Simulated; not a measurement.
# EuF2 (fluorite): zero-pressure volume and bulk modulus with revPBE + D3(BJ)

The task here is to estimate one member of a computed series from the others.

Program: an electronic-structure code. Level of theory: DFT revPBE + D3(BJ) with U = 6 eV on Eu 4f, scalar-relativistic, plane waves, PAW. These are calculated values, not measurements.

2 further runs of the same task are left out: 2 set aside as unsound or not needed.

## The structure to begin with

Symmetry: Fm-3m, No. 225, cubic system. Conventional cell: a = 5.796 Å, b = 5.796 Å, c = 5.796 Å, α = 90.00°, β = 90.00°, γ = 90.00°. Eu (site symmetry m-3m) is surrounded by 8 F at 2.51 Å. Around F (site symmetry -43m) lie 4 Eu at 2.51 Å.

As a file:

```cif
data_structure
_symmetry_space_group_name_H-M 'P 1'
_symmetry_Int_Tables_number 1
_cell_length_a 4.0984
_cell_length_b 4.0984
_cell_length_c 4.0984
_cell_angle_alpha 60.000
_cell_angle_beta 60.000
_cell_angle_gamma 60.000
_cell_volume 48.68
loop_
_atom_site_label
_atom_site_type_symbol
_atom_site_fract_x
_atom_site_fract_y
_atom_site_fract_z
_atom_site_occupancy
Eu1 Eu 0.00000 0.00000 0.00000 1
F1 F 0.25000 0.25000 0.25000 1
F2 F 0.75000 0.75000 0.75000 1
```

At PBE+U (U_eff = 6 eV on Eu 4f), an earlier run found 4.24 GPa for this cell of 16.226 Å³/atom (8×8×8 mesh), gap on the mesh 2.52 eV, moments in the atoms' spheres Eu 6.77 μB. The cell is compressed at this level.

Set-up of the first run:

input.yaml reads:

```yaml
crystal:
  lattice:
    - [0.0, 2.897999016, 2.897999016]
    - [2.897999016, 0.0, 2.897999016]
    - [2.897999016, 2.897999016, 0.0]
  atoms:
    - { symbol: Eu, position: [0.0, 0.0, 0.0], spin: 7.44 }
    - { symbol: F, position: [0.25, 0.25, 0.25] }
    - { symbol: F, position: [0.75, 0.75, 0.75] }
basis:
  ecutwfc: 420
  ecutrho_ratio: 4
kpoints:
  mp_grid: { grid: [8, 8, 8] }
hamiltonian:
  xc: revpbe
  dispersion: d3bj
  hubbard: { sites: [{ species: Eu, l: f, u_eff: 6.0 }] }
scf:
  occupations: { method: gaussian, width: 0.05 }
  lower_state_search: "off"
output:
  forces: true
  stress: true
  eigenvalues: true
  populations: true
  hubbard: { sites: [{ species: Eu, l: f }] }
magnetization:
  spin_polarized: true
checkpoint:
  read: start.run
  write: ck
  compress: false
  write_wavefunctions: false
  write_every: 100000
```

start.run holds the state of a PBE+U run on this cell.

Run with:

```bash
> dft run input.yaml --threads 4 --pin off --max-ram 6144MiB --backend cpu --events-out ev --progress --plain --runs-dir out
```

Among the steps run: At the given cell; Stepping to 16.684 Å³/atom; Stepping to 17.210 Å³/atom; Volume × 0.98 of the new zero; Volume × 1.02 of the new zero; Volume × 0.96 of the new zero; Volume × 1.04 of the new zero.

One table of the session follows, with a row left open; its other results are not shown here.

| volume (Å³/atom) | energy (meV/atom) | pressure (GPa) |
| --- | --- | --- |
| 16.522 | 5.77 | 2.82 |
| 16.866 | 1.37 | 1.33 |
| 17.210 | 0.00 | 0.00 |
| 17.554 | ? | ? |
| 17.899 | 4.97 | -2.24 |

**Question.** Estimate the row for volume (Å³/atom) = 17.554.

Worked estimate for «energy (meV/atom)». A straight line through the neighbours (17.210, 0.00) and (17.899, 4.97) gives 0.00 + (4.97 − 0.00) × (17.554 − 17.210) / (17.899 − 17.210) = 2.48; a parabola fitted to 3 rows on both sides gives 1.20.

**Answer.** energy (meV/atom): 1.24; pressure (GPa): -1.18. In «energy (meV/atom)» the line misses by +1.24 and the parabola by -0.04.

volume (Å³/atom), energy (meV/atom) and a bar:
```
    16.52        5.8 ##############################
    16.87        1.4 #######
    17.21        0.0 
    17.55        1.2 ######
    17.90        5.0 ##########################
```

Limits of these values: Warnings in the runs' records: stability check not made.

Time and hardware: 8 of the runs behind this (inputs of 3 atoms) took 1.2 to 2.6 s of wall time each (median 2.4 s), on 4 threads of Arm Neoverse V2. The hosts were shared, and the program was a development build.
